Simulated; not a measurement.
## Equilibrium volume of CsBr by functional

```
Cs Br
1.0
     0.00000    3.69216    3.69216
     3.69216    0.00000    3.69216
     3.69216    3.69216    0.00000
Cs Br
1 1
Direct
  0.00000 0.00000 0.00000
  0.50000 0.50000 0.50000
```

Conventional cell: a = 7.384 Å, b = 7.384 Å, c = 7.384 Å, α = 90.00°, β = 90.00°, γ = 90.00°. Cs (atom 1) is surrounded by 6 Br at 3.69 Å. Br (atom 2) is surrounded by 6 Cs at 3.69 Å.

The cell was built from the rocksalt type and relaxed in the same program, and has space group Fm-3m; it needn't be a known or the stable phase.

Spin–orbit coupling is left out, though it moves levels of the heavy atoms by tenths of an eV or more.

All-electron LAPW, scalar-relativistic.

Numerical set-up: a Γ-centred 10×10×10 k mesh, Fermi–Dirac smearing of 0.03 eV, basis error target 1 meV/atom, no spin polarisation.

With PBE, a Birch–Murnaghan fit over five volumes gives V0 = 50.46 Å³/atom, B0 = 10.3 GPa and B0′ = 5.12. At the listed cell (50.33 Å³/atom) the functionals give these pressures:

```
functional  P (GPa)
       PBE     0.03
       LDA    -1.67
    PBEsol    -0.79
    r²SCAN    -0.31
```

Q: Taking the stiffness at this cell, B = B0 + B0′P = 10.5 GPa, to hold for all functionals, estimate each one's zero-pressure volume for this shape.

A: Murnaghan's form from the cell, V0 = V (1 − B0′P/B)^(−1/B0′), gives PBEsol 47.21, r²SCAN 48.96 Å³/atom, against 50.46 for PBE; in length, PBEsol -2.2 %, r²SCAN -1.0 % from PBE. Each functional's own stiffness differs, by 20 to 30 % at times, and the shifts of volume are uncertain by as much. LDA lies too far from zero pressure for this estimate.

Q: A second r²SCAN run at V/V(cell) = 1.04 gives -0.68 GPa. Use both r²SCAN points to improve its estimate.

A: The mean modulus over that step is −ΔP/Δln V = 9 GPa. A Murnaghan curve with the same B0′ through both points has B0 = 12 GPa and V0 = 48.95 Å³/atom, which confirms the first estimate of 48.96.

Timing: 9 timed runs behind this (inputs of 2 atoms) took 9.5 to 15 s of wall time each (median 12 s), on one thread (processor not recorded). Launch command of the longest: `dft run input.yaml --threads 1 --pin off --max-ram 2048MiB --backend cpu --events-out ev --progress --plain --runs-dir out`. The program was a development build.
